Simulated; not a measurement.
**Structure optimisation: ytterbium, omega (AlB2-type)**

Method: DFT, PBE, plane waves (420 eV) with PAW, scalar-relativistic.

k-point mesh 6×6×8, Fermi-Dirac smearing 0.1 eV, no spin polarisation. Cell and atoms relax.

Starting structure:

```yaml
crystal:
  lattice:
    - [6.1559491183, 0.0, 0.0]
    - [-3.0779745591, 5.3312083209, 0.0]
    - [0.0, 0.0, 3.7735968095]
  atoms:
    - { symbol: Yb, position: [0.0, 0.0, 0.0] }
    - { symbol: Yb, position: [0.3333333333, 0.6666666667, 0.5] }
    - { symbol: Yb, position: [0.6666666667, 0.3333333333, 0.5] }
hamiltonian:
  xc: pbe
  pseudopotentials:
    kind: paw
    paw:
      Yb: "pseudopotentials/Yb.paw"
basis:
  ecutwfc: 420
  fft_grid_basis: typed
kpoints:
  mp_grid: { grid: [6, 6, 8], shift: [0, 0, 0] }
magnetization:
  spin_polarized: false
scf:
  occupations: { method: fermi_dirac, width: 0.1 }
relax:
  max_steps: 60
  f_tol: 0.01
  cell: {}
```

Q: What cell does the relaxation end in?

A: P6/mmm with a = 5.901 Å, c = 3.514 Å (c/a = 0.596); 35.33 Å³ per atom against 41.28 at the start (-14.4 %).

Q: How much energy does the relaxation gain?

A: 43.0 meV per atom.

Path of the relaxation (the plane waves are chosen anew near the end, which can shift the energy a little):

```json
{"step": "0", "E − E(final) (meV/atom)": "42.99", "V (Å³/atom)": "41.281", "P (GPa)": "-1.95", "max force (eV/Å)": "0.000"}
{"step": "1", "E − E(final) (meV/atom)": "17.54", "V (Å³/atom)": "39.001", "P (GPa)": "-1.37", "max force (eV/Å)": "0.000"}
{"step": "2", "E − E(final) (meV/atom)": "-0.86", "V (Å³/atom)": "35.047", "P (GPa)": "0.18", "max force (eV/Å)": "0.000"}
{"step": "3", "E − E(final) (meV/atom)": "-1.03", "V (Å³/atom)": "35.417", "P (GPa)": "0.01", "max force (eV/Å)": "0.000"}
{"step": "4", "E − E(final) (meV/atom)": "-1.04", "V (Å³/atom)": "35.428", "P (GPa)": "0.00", "max force (eV/Å)": "0.000"}
{"step": "5", "E − E(final) (meV/atom)": "0.02", "V (Å³/atom)": "35.428", "P (GPa)": "-0.05", "max force (eV/Å)": "0.000"}
{"step": "6", "E − E(final) (meV/atom)": "-0.03", "V (Å³/atom)": "35.330", "P (GPa)": "0.00", "max force (eV/Å)": "0.000"}
{"step": "7", "E − E(final) (meV/atom)": "0.00", "V (Å³/atom)": "35.330", "P (GPa)": "0.00", "max force (eV/Å)": "0.000"}
```

The PBE relaxation behind this (3 atoms in its input) took 2.1 min (wall time) on one thread (processor not recorded). The program was a development build.
